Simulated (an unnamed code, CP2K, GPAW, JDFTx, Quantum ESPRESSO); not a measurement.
## CuO: 6 runs at one level of theory

```
CELL_PARAMETERS angstrom
2.55255 0.00000 0.00000
0.00000 2.55255 0.00000
0.00000 0.00000 2.55255
ATOMIC_POSITIONS crystal
Cu 0.00000 0.00000 0.00000
O 0.50000 0.50000 0.50000
```

Measurements of this composition are mostly on another form, of space group No. 15.

Alike in all runs: task single point; functional PBE; k mesh 10 × 10 × 10; occupations fermi-dirac, width 0.05 eV; no spin polarisation; no spin-orbit coupling. Pressure is positive in compression and, in plane waves, holds the error of the finite cutoff, which the unnamed code's Pulay term estimates and takes out.

| program and potentials | plane-wave cutoff (eV) | notes | band gap (eV) | pressure (GPa) |
| --- | --- | --- | --- | --- |
| GPAW, GPAW PAW data sets (gpaw-data 1.2.1) | 800 | 8.5 valence electrons an atom on average | no gap | 22.32 |
| unnamed code, all-electron LAPW, scalar-relativistic | - | - | no gap | 20.78 |
| unnamed code, unnamed-code PAW (earlier soft set) | 420 | 12.5 valence electrons an atom on average; Pulay term of +0.54 GPa included | no gap | 20.62 |
| JDFTx, PseudoDojo-SR-PBE-0.5-standard with smoothed tails | 1252 | 12.5 valence electrons an atom on average | no gap | 20.47 |
| CP2K, POTENTIAL_UZH Cu GTH-PBE-q11, O GTH-PBE-q6; TZVP-MOLOPT-PBE-GTH basis | - | atomic basis; 8.5 valence electrons an atom on average | no gap | 23.98 |
| Quantum ESPRESSO, SSSP 1.3 efficiency PBE | 748 | 8.5 valence electrons an atom on average | no gap | 20.43 |

None finds a gap. The pressure spans 20.43 (Quantum ESPRESSO, SSSP 1.3 efficiency PBE) to 23.98 GPa (CP2K, POTENTIAL_UZH Cu GTH-PBE-q11, O GTH-PBE-q6; TZVP-MOLOPT-PBE-GTH basis), with all-electron results at 20.78. The cell lies far from this level's equilibrium. Rows in atomic bases carry the error of their basis and grid, which can be large.

The functional is the same throughout but for its coding, so the spread measures potentials, basis and numerics; runs on potential files found faulty are left out.

The missing gap follows from electron counting: a cell with one CuO unit holds an odd number of electrons, so spin-paired bands cannot all be filled, whatever the potential. Formally divalent copper leaves a hole in the 3d shell, which here probably sits in broad, antibonding Cu 3d-O 2p bands. The familiar monoclinic oxide is instead an antiferromagnetic insulator with nearly square-planar copper. The metallic result therefore says nothing about its gap, since neither local moments nor their antiparallel order could form here.

The positive pressures agree that this CsCl-type cell would expand at fixed shape. This suggests that Pauli repulsion between the filled shells outweighs the Cu-O attraction at this volume. Treating more electrons as valence does not by itself account for the spread: both 12.5-electron sets lie close to the all-electron value, but so does the Quantum ESPRESSO row with 8.5, while GPAW and CP2K, with the same smaller count, lie higher. Whether the cubic arrangement would survive a symmetry-lowering distortion remains open.

Wall times with 2 atoms in the input: PBE single point in the unnamed code (2 runs), 1.9 to 6.2 s each on one thread. They ran on AMD EPYC / Arm Neoverse / Intel Xeon processors. The hosts were shared, so the times are rough. The unnamed code was a development build. Quantum ESPRESSO was version 7.5.
